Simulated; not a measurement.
# ScBi (rocksalt): equation of state

The task here is to estimate one member of a computed series from the others.

Method: DFT PBE, scalar-relativistic, plane waves, PAW.

2 further runs of the same task are left out: 1 that didn't finish, 1 set aside as unsound or not needed. Runs told in other sessions of the task aren't counted.

## Starting point

Symmetry: Fm-3m, No. 225, cubic system. The conventional cell has a = 6.030 Å, b = 6.030 Å, c = 6.030 Å, α = 90.00°, β = 90.00°, γ = 90.00°. Sc (site symmetry m-3m) has 6 Bi at 3.01 Å in its first shell of neighbours. Bi (site symmetry m-3m) has 6 Sc at 3.01 Å in its first shell of neighbours.

Structure file:

```xyz
2
Lattice="0.0000 3.0149 3.0149 3.0149 0.0000 3.0149 3.0149 3.0149 0.0000" Properties=species:S:1:pos:R:3 pbc="T T T"
Sc    3.0149    3.0149    3.0149
Bi    0.0000    0.0000    0.0000
```

An earlier run at PBE left this cell at 27.405 Å³/atom and 0.00 GPa (10×10×10 mesh).

Volume factors to run: 0.980, 1.020, 0.960, 1.040, 1.070, 1.100, 0.945.

Set-up of the first run:

File input.yaml:

```yaml
crystal:
  lattice:
    - [0.0, 2.9946915704, 2.9946915704]
    - [2.9946915704, 0.0, 2.9946915704]
    - [2.9946915704, 2.9946915704, 0.0]
  atoms:
    - { symbol: Sc, position: [0.5, 0.5, 0.5] }
    - { symbol: Bi, position: [0.0, 0.0, 0.0] }
basis:
  ecutwfc: 420
  ecutrho_ratio: 4
kpoints:
  mp_grid: { grid: [10, 10, 10] }
hamiltonian:
  xc: pbe
scf:
  occupations: { method: gaussian, width: 0.05 }
output:
  forces: true
  stress: true
  eigenvalues: true
```

Run with:

```sh
$ dft run input.yaml --threads 2 --pin off --max-ram 2662MiB --backend cpu --events-out ev --progress --plain --runs-dir out
```

Steps of the session up to this table: Scaling the volume by 0.980; Scaling the volume by 1.020; Scaling the volume by 0.960; At 1.040 of the relaxed volume; Volume × 1.070; At 1.100 of the relaxed volume; Scaling the volume by 0.945.

One of the session's tables, all rows but one given; the rest of the session is left out.

It belongs to the step «The fit». 

| volume (Å³/atom) | energy (meV/atom) | pressure (GPa) |
| --- | --- | --- |
| 25.898 | 16.71 | 3.73 |
| 26.309 | ? | ? |
| 26.857 | 2.07 | 1.23 |
| 27.405 | 0.00 | 0.00 |
| 27.953 | 1.95 | -1.11 |
| 28.501 | 7.52 | -2.11 |
| 29.323 | 21.87 | -3.43 |
| 30.146 | 42.45 | -4.54 |

Estimate the missing values for volume (Å³/atom) = 26.309.

Worked estimate for «energy (meV/atom)». A straight line through the neighbours (25.898, 16.71) and (26.857, 2.07) gives 16.71 + (2.07 − 16.71) × (26.309 − 25.898) / (26.857 − 25.898) = 10.44; a parabola fitted to 3 rows on both sides gives 8.72.

As computed: energy (meV/atom): 8.59; pressure (GPa): 2.60. In «energy (meV/atom)» the line misses by +1.85 and the parabola by +0.13.

Run times: 8 of the runs behind this (PBE single point; inputs of 2 atoms) needed 1.2 to 11 s of wall time each (median 1.2 s), on 2 threads of Arm Neoverse V1. The hosts were shared, so the times are rough. The program was a development build.
